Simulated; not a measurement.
# Convergence notes, G0W0 on CsH (zincblende)

CsH (zincblende), relaxed with r2SCAN; one-shot G0W0 without spin-orbit coupling. Spin-unpolarised throughout. Whether this structure exists isn't addressed.

Space group F-43m (No. 216). a = 6.990 Å, b = 6.990 Å, c = 6.990 Å, α = 90.00°, β = 90.00°, γ = 90.00°
```
atom  site  symmetry       x       y       z
  Cs    4a      -43m  0.0000  0.0000  0.0000
   H    4d      -43m  0.2500  0.2500  0.7500
```

Gaps are read over the mesh points alone. G0W0 here is at a finite number of bands, screening cutoff and k mesh, not at the basis limit.
```json
{"start": "PBE", "potentials": "PAW", "frequency model": "contour deformation", "mesh": "4×4×4", "empty bands": "193", "screening cutoff (eV)": "100", "Kohn-Sham gap (eV)": "2.87", "G0W0 gap (eV)": "4.80"}
{"start": "PBE", "potentials": "PAW", "frequency model": "contour deformation", "mesh": "4×4×4", "empty bands": "468", "screening cutoff (eV)": "180", "Kohn-Sham gap (eV)": "2.87", "G0W0 gap (eV)": "4.87"}
{"start": "HSE06", "potentials": "PAW", "frequency model": "contour deformation", "mesh": "4×4×4", "empty bands": "468", "screening cutoff (eV)": "180", "Kohn-Sham gap (eV)": "3.78", "G0W0 gap (eV)": "5.54"}
{"start": "r2SCAN", "potentials": "PAW", "frequency model": "contour deformation", "mesh": "4×4×4", "empty bands": "468", "screening cutoff (eV)": "180", "Kohn-Sham gap (eV)": "3.14", "G0W0 gap (eV)": "5.13"}
{"start": "PBE0", "potentials": "PAW", "frequency model": "contour deformation", "mesh": "4×4×4", "empty bands": "468", "screening cutoff (eV)": "180", "Kohn-Sham gap (eV)": "4.52", "G0W0 gap (eV)": "5.84"}
{"start": "PBE", "potentials": "PAW", "frequency model": "Godby-Needs pole", "mesh": "4×4×4", "empty bands": "468", "screening cutoff (eV)": "180", "Kohn-Sham gap (eV)": "2.87", "G0W0 gap (eV)": "5.00"}
{"start": "PBE", "potentials": "PAW", "frequency model": "contour deformation", "mesh": "6×6×6", "empty bands": "138", "screening cutoff (eV)": "80", "Kohn-Sham gap (eV)": "2.88", "G0W0 gap (eV)": "4.77"}
{"start": "PBE", "potentials": "norm-conserving", "frequency model": "contour deformation", "mesh": "4×4×4", "empty bands": "468", "screening cutoff (eV)": "180", "Kohn-Sham gap (eV)": "2.87", "G0W0 gap (eV)": "4.87"}
```

The quasiparticle gap on this mesh is 4.87 eV (W to X), against 2.87 eV from PBE: +2.00 eV. Renormalisation factors Z lie between 0.71 and 0.83.

Raising bands and cutoff together moves the gap by +0.07 eV (100 to 180 eV); the last step is still large, so the basis limit isn't reached. Starting from HSE06 (3.78 eV against PBE's 2.87 eV) gives 5.54 eV, +0.67 eV from G0W0@PBE at the same screening cutoff. Starting from r2SCAN (3.14 eV against PBE's 2.87 eV) gives 5.13 eV, +0.26 eV from G0W0@PBE at the same screening cutoff. Starting from PBE0 (4.52 eV against PBE's 2.87 eV) gives 5.84 eV, +0.97 eV from G0W0@PBE at the same screening cutoff. The Godby-Needs plasmon pole differs from contour deformation by +0.13 eV. Norm-conserving potentials (wave cutoff 980 eV against 420 eV) shift the quasiparticle gap by 0.00 eV and the PBE gap by 0.00 eV. r2SCAN runs take a wave cutoff of 500 eV.

Timing: 8 timed runs behind this (inputs of 2 atoms) needed 31 to 87 s of wall time each (median 58 s), on one NVIDIA H100 GPU, with 2 threads of AMD EPYC 7R13 (Zen 3). The hosts were shared with other jobs. The program was a development build.
